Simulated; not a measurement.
**Charge transition levels of S started on a Pb site in rocksalt PbS**

Supercell of 64 atoms (a = 11.800 Å, b = 11.800 Å, c = 11.800 Å, α = 90.00°, β = 90.00°, γ = 90.00°), the single k point (¼, ¼, ¼) without its symmetry partners, the program with PAW and plane waves, without spin–orbit coupling. Each charge state was relaxed with PBEsol; other functionals are single points on PBEsol atoms; where several starts ran, each row takes the lowest. The valence top and gap of the host come from its small cell on a dense mesh, with the band extrema sought between the mesh points, lined up by the mean potential. Energies hold the monopole and alignment terms (assumed dielectric constant 170) and put the Fermi level at the host's valence top.

PBEsol (host gap 0.19 eV):

| charge | energy less that of q = +3 (eV) | moment (μB) | nearest atoms to the placed atom or the middle of the vacant sites (Å) |
| --- | --- | --- | --- |
| +3* | 0.000 | 0.0 | S 2.05, S 2.05, S 3.01, S 3.17 |
| +1* | -0.965 | 1.0 | S 2.07, S 2.07, S 3.10, S 3.11 |
| 0 | -1.229 | 0 (no spin) | S 2.10, S 2.11, S 3.05, S 3.42, Pb 3.48, Pb 3.50 |
| −1 | -0.029 | 3.0‡ | S 2.83, S 2.97, S 2.97, S 2.99, S 3.00, S 3.14 |
| −2 | -1.398 | 0 (no spin) | S 2.09, Pb 2.78, Pb 2.86, S 3.15, S 3.29, S 3.56 |

Q: Where do the PBEsol transition levels lie? A level (q/q′) is [E(q′) − E(q)]/(q − q′).

A: Among the charges computed, from the valence top: (+3/+1) at -0.48 eV (with a starred state), below the gap, across charges that are missing here (it is a level only if those are never the lowest); (+1/0) at -0.26 eV (with a starred state), below the gap; (0/−2) at -0.08 eV, below the gap. The state −1 is never the lowest among those computed.

HSE06 (host gap 0.71 eV):

```
charge  energy less that of q = 0 (eV)  moment (μB)  nearest atoms to the placed atom or the middle of the vacant sites (Å)
     0                           0.000  0 (no spin)                        S 2.10, S 2.11, S 3.05, S 3.42, Pb 3.48, Pb 3.50
    −2                           0.184  0 (no spin)                        S 2.09, Pb 2.78, Pb 2.86, S 3.15, S 3.29, S 3.56
```

Q: Where do the HSE06 transition levels lie? A level (q/q′) is [E(q′) − E(q)]/(q − q′).

A: Among the charges computed, from the valence top: (0/−2) at 0.09 eV, across charges that are missing here (it is a level only if those are never the lowest).

* the charge sits partly or wholly in a band of the host, so this cell can't place a level with this state, and a match or miss with it says little.

A level within a few tenths of an eV of an edge may be shallow, or near the edge only because that functional's gap is too small. A cell of this size at one k point can't place a shallow carrier.

Each state relaxed from few starts and may have missed a lower structure; the structure can change with the charge, also beyond the atoms listed.

The alignment term reaches 0.53 eV here, and the levels are uncertain by a good part of that.

Spin–orbit coupling would shift the host's band edges by tenths of an eV or more.

By PBEsol the host's top filled band at this k point lies 0.58 eV below the valence top and its lowest empty band 0.80 eV above the conduction edge. A charge in those bands shifts the levels by as much, and the point-charge term doesn't apply to it.

A level outside the gap means that one of its two charge states isn't stable for a Fermi level in the gap, in this cell.

‡ the moment ended far from its start, and no run at another spin was made to compare.

The neutral defect is better described as a polysulfide unit than as a sulfur atom simply replacing lead. The placed atom has two sulfur neighbours at 2.10 and 2.11 Å, typical of S–S single bonds. Formal electron counting explains this: a sulfur atom taking the place of Pb²⁺ is two electrons short of neutral sulfur, and it can make up the deficit by bonding to two lattice sulfides as S₃²⁻. In the −2 state only one such contact remains, at 2.09 Å, and lead neighbours appear at 2.78 and 2.86 Å. This suggests that the added pair fills an S–S antibonding combination and cuts the chain to a disulfide, S₂²⁻, whose negative charge attracts Pb²⁺.

The (0/−2) level lies close to the valence top with both functionals, so whether the defect is an acceptor remains open. Nor is negative-U behaviour established, since the computed −1 structure has no short S–S bond and may belong to a different branch from its neighbours in charge.

Wall times: PBEsol single point (5 runs), 1.3 to 21 s each on 2 to 8 threads, plus one NVIDIA GB300 or H100 GPU for 3 of the runs; PBEsol relaxation (5 runs, 64 atoms), 5.6 to 17 s each on one NVIDIA GB200 GPU, with 8 threads; HSE06 single point (7 runs), 6 s to 4 min each on 2 to 8 threads, plus one NVIDIA GB200 or GB300 or H100 GPU for 5 of the runs. They ran on 2 to 8 threads of AMD EPYC 7R13 or Arm Neoverse V2 (where recorded), plus one NVIDIA GB200 or GB300 or H100 GPU for 13 of the runs. Launch command of the longest: `dft run in.yaml --threads 7 --pin off --max-ram 13300MiB --runs-dir r --events-out ev --progress --plain`. The times give a sense of scale, and aren't a controlled comparison. Some machines were shared, so the times are rough. The program was a development build.
